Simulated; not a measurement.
The calculation used an electronic-structure code, DFT PBE, scalar-relativistic, plane waves, PAW. All cells share a 420 eV cutoff and Γ-centred k meshes spaced at most about 0.3 Å⁻¹ (2π included). No spin polarisation.

Each guess is relaxed in cell and atoms at zero pressure, on a coarse mesh first where it starts far from rest and then on a converged one. The steps can't lower the symmetry of the start, but it can rise. Energies are static (0 K, no zero-point motion).

Two unrelaxed guesses for PdPt3S8:

A.

```cif
data_structure
_symmetry_space_group_name_H-M 'C2/m'
_symmetry_Int_Tables_number 12
_cell_length_a 11.3127
_cell_length_b 7.1727
_cell_length_c 6.2117
_cell_angle_alpha 90.000
_cell_angle_beta 90.000
_cell_angle_gamma 90.000
_cell_volume 504.03
loop_
_atom_site_label
_atom_site_type_symbol
_atom_site_symmetry_multiplicity
_atom_site_Wyckoff_symbol
_atom_site_fract_x
_atom_site_fract_y
_atom_site_fract_z
_atom_site_occupancy
Pd1 Pd 2 b 0.50000 0.00000 0.00000 1
Pt1 Pt 2 a 0.00000 0.00000 0.00000 1
Pt2 Pt 4 h 0.50000 0.75000 0.50000 1
S1 S 8 j 0.38983 0.25000 0.16667 1
S2 S 4 i 0.88983 0.00000 0.66667 1
S3 S 4 i 0.38983 0.00000 0.66667 1
```

B.

```cif
data_structure
_symmetry_space_group_name_H-M 'P-1'
_symmetry_Int_Tables_number 2
_cell_length_a 5.6467
_cell_length_b 5.7304
_cell_length_c 7.7885
_cell_angle_alpha 90.000
_cell_angle_beta 90.000
_cell_angle_gamma 90.000
_cell_volume 252.02
loop_
_atom_site_label
_atom_site_type_symbol
_atom_site_symmetry_multiplicity
_atom_site_Wyckoff_symbol
_atom_site_fract_x
_atom_site_fract_y
_atom_site_fract_z
_atom_site_occupancy
Pd1 Pd 1 a 0.00000 0.00000 0.00000 1
Pt1 Pt 1 f 0.50000 0.00000 0.50000 1
Pt2 Pt 1 e 0.50000 0.50000 0.00000 1
Pt3 Pt 1 g 0.00000 0.50000 0.50000 1
S1 S 2 i 0.10700 0.11200 0.42500 1
S2 S 2 i 0.39300 0.88800 0.92500 1
S3 S 2 i 0.60700 0.38800 0.57500 1
S4 S 2 i 0.89300 0.61200 0.07500 1
```

**Question.** Where do they end, and which end is lower?

**Answer.** A ends lower, by 8 meV/atom. A: C2/m at 21.0 Å³/atom → C2/m at 23.8 Å³/atom; B: P-1 at 21.0 Å³/atom → P-1 at 23.7 Å³/atom. Counting S atoms around Pd and Pt (those within 1.25 times the shortest such distance or 1.15 times the sum of covalent radii, 1.27 where that leaves under three), the end of A has Pd 6, Pt 6 and the end of B has Pd 4, Pt 4. The end of B holds S–S pairs (shortest 2.13 Å); in the end of A the shortest S–S distance is 3.21 Å. End of A. Conventional cell: a = 12.905 Å, b = 7.145 Å, c = 6.187 Å, β = 90.0°. Pd is surrounded by 6 S at 2.40–2.41 Å; Pt on a site of symmetry 2/m has 6 S at 2.40 Å; S on a site of symmetry 1 has 2 Pt at 2.40 Å and 1 Pd at 2.41 Å; 3 more sites not described. End of B. Conventional cell: a = 5.477 Å, b = 5.565 Å, c = 9.317 Å, α = 89.6°, β = 89.7°, γ = 90.0°. Pd is surrounded by 4 S at 2.33–2.34 Å; around Pt on its first site lie 4 S at 2.32–2.33 Å; S on its first site is surrounded by 1 S at 2.15 Å and 2 Pt at 2.32–2.33 Å; 5 more sites not described.

Cells without such a test can be saddle points. Shaken at random and relaxed again, the end of B came back. Weakly bound directions are ill-defined at this level, which has no dispersion term (C2/m, P-1), and this can change margins and order among such cells. Spin–orbit coupling, which can matter for Pt, is left out.
